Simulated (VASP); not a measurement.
Wanted: the native input for a VASP 6.6.1 run.

- Task: single point
- Functional: r2SCAN
- Potentials or basis: VASP PAW PBE potentials, release 64 (S)
- Cutoff: 520 eV
- k mesh: 12 × 12 × 12
- Occupations: fermi-dirac, width 0.05 eV
- Spin: no spin polarisation
- Dipole correction: no
- Further INCAR settings: ALGO = Normal; EDIFF = 1e-06; NBANDS = 13

Crystal: S.

```
S
1.0
     0.00000    2.89610    2.89610
     2.89610    0.00000    2.89610
     2.89610    2.89610    0.00000
S
2
Cartesian
  0.0000 0.0000 0.0000
  1.4480 1.4480 1.4480
```

This isn't the form of S at room conditions, which is orthorhombic, of S8 rings.

One way to write it, as run:

POSCAR

```
S
1.0
    0.0000000000      2.8960981135      2.8960981135
    2.8960981135      0.0000000000      2.8960981135
    2.8960981135      2.8960981135      0.0000000000
S
2
Direct
    0.0000000000      0.0000000000      0.0000000000
    0.2500000000      0.2500000000      0.2500000000
```

INCAR.step1

```
SYSTEM = S
ALGO = Normal
EDIFF = 1E-4
ENCUT = 520
GGA = PE
ISMEAR = -1
LASPH = .True.
LCHARG = .False.
LREAL = .False.
LWAVE = .True.
NBANDS = 13
NELM = 100
PREC = Accurate
SIGMA = 0.05
```

INCAR.step2

```
SYSTEM = S
ALGO = Normal
EDIFF = 1E-6
ENCUT = 520
ISIF = 2
ISMEAR = -1
ISTART = 1
LASPH = .True.
LCHARG = .False.
LMIXTAU = .True.
LREAL = .False.
LWAVE = .False.
METAGGA = R2SCAN
NBANDS = 13
NELM = 100
PREC = Accurate
SIGMA = 0.05
```

KPOINTS

```
k-points
0
Gamma
  12 12 12
  0 0 0
```

Potentials or basis: VASP PAW PBE potentials, release 64 (S).

Run with:

```console
$ cat potpaw_PBE.64/S/POTCAR > POTCAR
$ cp INCAR.step1 INCAR
$ mpirun -np 1 vasp_std > vasp.out
$ cp INCAR.step2 INCAR
$ mpirun -np 1 vasp_std > vasp.out
```

It gave:

- Pressure: -0.9 GPa
- Band gap on the k mesh: none (metal or under the smearing width)

Caveat: the PAW data sets were made with another functional, which shifts forces and pressure a little.

It took 88 s on 1 thread of Intel(R) Xeon(R) Platinum 8375C CPU @ 2.90GHz (Ice Lake), with other jobs on the host, peak memory 0.18 GiB.
